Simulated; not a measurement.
## Band table of RbH (rocksalt type)

```
CELL_PARAMETERS angstrom
0.00000 3.02454 3.02454
3.02454 0.00000 3.02454
3.02454 3.02454 0.00000
ATOMIC_POSITIONS crystal
Rb 0.00000 0.00000 0.00000
H 0.50000 0.50000 0.50000
```

The cell comes from a relaxation on PAW files under the same functional, begun from a prototype that needn't be the stable phase.

Computed with an electronic-structure code; functional PBE, scalar-relativistic. Settings: a Γ-centred 14×14×14 k mesh, Fermi–Dirac smearing of 0.05 eV, no spin polarisation. Methods: LAPW: all electrons, basis error target 1 meV/atom.

Path points, in fractions of the reciprocal vectors: Γ (0.000, 0.000, 0.000), X (0.500, 0.000, 0.500), U (0.625, 0.250, 0.625), K (0.375, 0.375, 0.750), L (0.500, 0.500, 0.500), W (0.500, 0.250, 0.750). The distance column jumps between branches of the path. Levels in eV from the valence-band top; bands 7 to 12, counted from the lowest band of the run. The gap is 2.92 eV, the pressure 0.01 GPa.

```
# k(1/Å) point b7 b8 b9 b10 b11 b12
0.000 Γ -10.05 -10.05 -10.05 -1.82 6.69 6.85
0.148 - -10.08 -10.06 -10.06 -1.72 6.48 6.64
0.297 - -10.15 -10.08 -10.08 -1.47 5.87 6.17
0.445 - -10.24 -10.11 -10.11 -1.14 5.22 5.66
0.594 - -10.33 -10.15 -10.15 -0.87 4.87 5.21
0.742 - -10.40 -10.18 -10.18 -0.73 4.87 4.94
0.890 - -10.45 -10.20 -10.20 -0.70 4.66 5.24
1.039 X -10.46 -10.21 -10.21 -0.71 4.59 5.43
1.091 - -10.46 -10.21 -10.21 -0.70 4.59 5.42
1.144 - -10.46 -10.22 -10.20 -0.68 4.60 5.40
1.196 - -10.45 -10.23 -10.20 -0.64 4.61 5.37
1.249 - -10.44 -10.25 -10.19 -0.60 4.60 5.32
1.301 - -10.43 -10.27 -10.19 -0.54 4.58 5.28
1.353 - -10.41 -10.29 -10.18 -0.48 4.52 5.23
1.406 U -10.39 -10.32 -10.17 -0.42 4.43 5.18
2.042 K -10.39 -10.32 -10.17 -0.42 4.43 5.18
2.199 - -10.38 -10.33 -10.14 -0.27 4.10 5.07
2.357 - -10.40 -10.26 -10.11 -0.30 3.97 5.08
2.514 - -10.37 -10.19 -10.09 -0.58 4.24 5.25
2.672 - -10.28 -10.13 -10.07 -1.00 4.86 5.59
2.829 - -10.18 -10.09 -10.06 -1.41 5.67 6.08
2.986 - -10.09 -10.06 -10.05 -1.71 6.41 6.60
3.144 Γ -10.05 -10.05 -10.05 -1.82 6.69 6.85
3.272 - -10.08 -10.05 -10.05 -1.75 6.46 6.77
3.401 - -10.15 -10.06 -10.06 -1.54 5.78 6.78
3.529 - -10.25 -10.07 -10.07 -1.22 4.98 6.87
3.658 - -10.35 -10.08 -10.08 -0.84 4.22 6.68
3.786 - -10.45 -10.09 -10.09 -0.45 3.57 6.46
3.915 - -10.51 -10.10 -10.10 -0.13 3.10 6.31
4.043 L -10.53 -10.10 -10.10 0.00 2.92 6.26
4.148 - -10.53 -10.12 -10.11 -0.02 2.99 6.13
4.253 - -10.51 -10.15 -10.12 -0.07 3.18 5.86
4.358 - -10.48 -10.20 -10.13 -0.15 3.49 5.56
4.463 - -10.44 -10.25 -10.15 -0.24 3.88 5.30
4.568 - -10.40 -10.30 -10.18 -0.31 4.32 5.11
4.673 - -10.36 -10.33 -10.21 -0.37 4.74 4.99
4.778 W -10.34 -10.34 -10.23 -0.38 4.95 4.95
4.852 - -10.37 -10.31 -10.22 -0.40 4.86 5.04
4.926 - -10.39 -10.28 -10.22 -0.45 4.78 5.14
5.000 - -10.42 -10.26 -10.22 -0.52 4.71 5.23
5.075 - -10.44 -10.24 -10.21 -0.59 4.66 5.31
5.149 - -10.45 -10.22 -10.21 -0.65 4.62 5.37
5.223 - -10.46 -10.21 -10.21 -0.69 4.59 5.41
5.297 X -10.46 -10.21 -10.21 -0.71 4.59 5.43
```

Cost: the run behind this (2 atoms in its input) took 4.8 s on one thread of Intel Xeon 6975P-C (Granite Rapids), with a peak memory of 0.3 GiB. Launch command: `dft run input.yaml --threads 1 --pin off --max-ram 2048MiB --backend cpu --events-out ev --progress --plain --runs-dir out`. The host was shared, and the program was a development build.
